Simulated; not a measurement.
**ZrC across functionals**

```yaml
crystal:
  lattice:
    - [0.00000, 2.35431, 2.35431]
    - [2.35431, 0.00000, 2.35431]
    - [2.35431, 2.35431, 0.00000]
  atoms:
    - { symbol: Zr, position: [0.00000, 0.00000, 0.00000] }
    - { symbol: C, position: [0.50000, 0.50000, 0.50000] }
```

Atoms are numbered in the order listed.

The cell was built from the rocksalt type and relaxed in the same program, and has space group Fm-3m; it needn't be a known or the stable phase.

One fixed cell is solved with several functionals by full-potential LAPW, scalar-relativistically. A positive pressure means that the functional wants a larger cell.

The runs use a Γ-centred 14×14×14 k mesh, Fermi–Dirac smearing of 0.05 eV, basis error target 0.5 meV/atom, no spin polarisation.

Problem. Order the settings by the pressure that they give at this fixed cell, lowest first.
A. LDA
B. PBEsol
C. r²SCAN
D. PBE

Solution. A (-9.68 GPa), B (-5.64 GPa), D (0.07 GPa), C (0.45 GPa).

| setting | P (GPa) | lowest level at Γ above −25 eV, from the valence-band top or, without a gap, the Fermi level (eV) |
| --- | --- | --- |
| PBE | 0.07 | -11.29 |
| LDA | -9.68 | -11.15 |
| PBEsol | -5.64 | -11.27 |
| r²SCAN | 0.45 | -12.04 |

Timing: 4 timed runs behind this (inputs of 2 atoms) needed 14 to 22 s of wall time each, on one thread (processor not recorded). The program was a development build.
